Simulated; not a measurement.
Molecular dynamics on a 1×1×1 supercell (4 atoms) of Ga2PN (ordering on zincblende), relaxed with r2SCAN. Forces come from r2SCAN: Langevin thermostat and barostat (NPT), 100 K, steps of 2 fs. Spin polarisation is off, nuclei are classical, and the run is far too short for thermal averages. The structure comes from a prototype and may be hypothetical.

```yaml
crystal:
  lattice:
    - [1.7612221345, 1.0168420734, 5.8167776007]
    - [-1.7612221345, 1.0168420734, 5.8167776007]
    - [0.0, -2.0336841469, 5.8167776007]
  atoms:
    - { symbol: "N", position: [0.0007122857, 0.0007122857, 0.0007122857] }
    - { symbol: P, position: [0.5012177282, 0.5012177282, 0.5012177282] }
    - { symbol: Ga, position: [0.6353887919, 0.6353887919, 0.6353887919] }
    - { symbol: Ga, position: [0.1126811942, 0.1126811942, 0.1126811942] }
kpoints:
  mp_grid: { grid: [4, 4, 4] }
hamiltonian:
  xc: r2scan
scf:
  occupations: { method: fermi_dirac, width: 0.02 }
md:
  ensemble: npt_langevin
  temperature: 100
  timestep: 2.0
  n_steps: 30
  initial_velocities: maxwell_boltzmann
  seed: 627
```

Run as `dft run input.yaml --threads 4 --pin off --max-ram 3686MiB --backend cpu --events-out ev --progress --plain --runs-dir out`. It took 2.8 min on 4 threads of Arm Neoverse N1 (shared host), load about 0.9 per core; peak host memory 0.53 GiB.

```csv
step,t (fs),T (K),free energy F from step 0 (meV/atom),kinetic energy (meV/atom),pressure (GPa),volume (Å³/atom),largest force (eV/Å)
0,0,75,0.0,9.7,0.51,15.63,0.08
1,2,60,0.1,7.8,0.58,15.62,0.08
2,4,64,0.4,8.2,0.67,15.62,0.15
3,6,63,1.0,8.1,0.72,15.62,0.22
4,8,52,1.7,6.7,0.72,15.62,0.27
5,10,59,2.3,7.6,0.70,15.63,0.33
6,12,39,2.9,5.0,0.61,15.64,0.37
7,14,32,3.5,4.2,0.48,15.65,0.40
8,16,24,4.3,3.1,0.31,15.67,0.43
9,18,17,5.0,2.2,0.14,15.70,0.46
10,20,13,5.4,1.7,-0.05,15.72,0.46
11,22,13,5.6,1.6,-0.29,15.76,0.46
12,24,20,5.7,2.6,-0.59,15.80,0.45
13,26,18,5.7,2.3,-0.91,15.84,0.44
14,28,29,5.5,3.7,-1.19,15.88,0.41
15,30,39,5.2,5.1,-1.45,15.91,0.37
16,32,40,5.0,5.1,-1.67,15.94,0.35
17,34,38,4.7,4.9,-1.80,15.96,0.33
18,36,39,4.3,5.0,-1.84,15.96,0.31
19,38,47,3.9,6.1,-1.87,15.97,0.29
20,40,50,3.5,6.4,-1.91,15.98,0.26
21,42,58,3.1,7.5,-1.89,15.98,0.23
22,44,51,2.8,6.6,-1.85,15.97,0.21
23,46,56,2.6,7.2,-1.77,15.96,0.20
24,48,47,2.5,6.1,-1.68,15.95,0.21
25,50,52,2.7,6.7,-1.60,15.94,0.23
26,52,61,2.9,7.8,-1.53,15.94,0.24
27,54,63,3.2,8.2,-1.49,15.93,0.26
28,56,51,3.5,6.6,-1.46,15.93,0.27
29,58,52,3.7,6.7,-1.39,15.91,0.28
30,60,64,4.1,8.2,-1.28,15.90,0.30
```

The temperature starts at 75 K, is lowest at step 11 (13 K, 22 fs) and ends at 64 K. The thermostat hasn't had time to restore it. The atoms start on their lattice sites with kinetic energy alone, so much of it first passes into potential energy. The first value is 3/4 of the setting, since velocities are drawn without the motion of the centre of mass and T is counted over all atoms.

Positions (Å) and forces (eV/Å) at step 30:
```
cell (Å): 1.771 1.023 5.851; -1.771 1.023 5.851; 0.000 -2.045 5.851
N   -0.021  -0.003   0.017     0.152   0.212  -0.148
P    0.044   0.009   8.783    -0.166  -0.171   0.031
Ga   0.004   0.046  11.138    -0.063  -0.237   0.100
Ga   0.032  -0.011   1.966     0.077   0.196   0.016
```
